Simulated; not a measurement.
Computed with an electronic-structure code, DFT PBE, scalar-relativistic, plane waves, PAW. All cells share a 420 eV cutoff and Γ-centred k meshes spaced about 0.3 Å⁻¹ or finer (0.25 for metals, 2π included). No spin polarisation.

This relaxed B5C2 cell comes from a structure search over trial cells.

```cif
data_structure
_symmetry_space_group_name_H-M 'C2/m'
_symmetry_Int_Tables_number 12
_cell_length_a 8.1984
_cell_length_b 5.5205
_cell_length_c 4.7546
_cell_angle_alpha 90.000
_cell_angle_beta 116.126
_cell_angle_gamma 90.000
_cell_volume 193.20
loop_
_atom_site_label
_atom_site_type_symbol
_atom_site_symmetry_multiplicity
_atom_site_Wyckoff_symbol
_atom_site_fract_x
_atom_site_fract_y
_atom_site_fract_z
_atom_site_occupancy
B1 B 8 j 0.55493 0.76064 0.21353 1
B2 B 8 j 0.83212 0.16133 0.00637 1
B3 B 4 i 0.79042 0.00000 0.67679 1
C1 C 4 i 0.57905 0.00000 0.41845 1
C2 C 4 i 0.99944 0.00000 0.33844 1
```

**Question.** Is it a true minimum?

**Answer.** As far as tested, yes. The phonons on a 2×2×2 q mesh of the computed 14-atom cell show no imaginary mode. After random moves of the atoms it relaxes back. The optical modes at Γ run from 406 to 1238 cm⁻¹ without the long-range field that lifts LO modes in polar insulators, and the highest mode on the mesh lies at 1248 cm⁻¹. B on a site of symmetry 1 is surrounded by 2 C at 1.60–1.69 Å and 4 B at 1.74–1.84 Å; B on a second site of symmetry 1 is surrounded by 5 B at 1.64–1.78 Å and 1 C at 1.81 Å; B on a site of symmetry m has 1 C at 1.62 Å, 2 B at 1.70 Å, 1 C at 1.76 Å and 2 B at 1.84 Å; around C on its first site lie 3 B at 1.60–1.62 Å and 1 C at 1.78 Å; 1 more site not described.

Wall times, where recorded: PBE cell relaxation (14 atoms), 26 s on one thread; PBE phonon run, 12 min on 3 threads. They ran on Intel Xeon 6975P-C (Granite Rapids). Launch command of the longer: `dft run input.yaml --threads 3 --pin off --max-ram 7680MiB --backend cpu --events-out ev --progress --plain --runs-dir out`. This isn't a like-for-like benchmark. The hosts were shared, and the program was a development build.
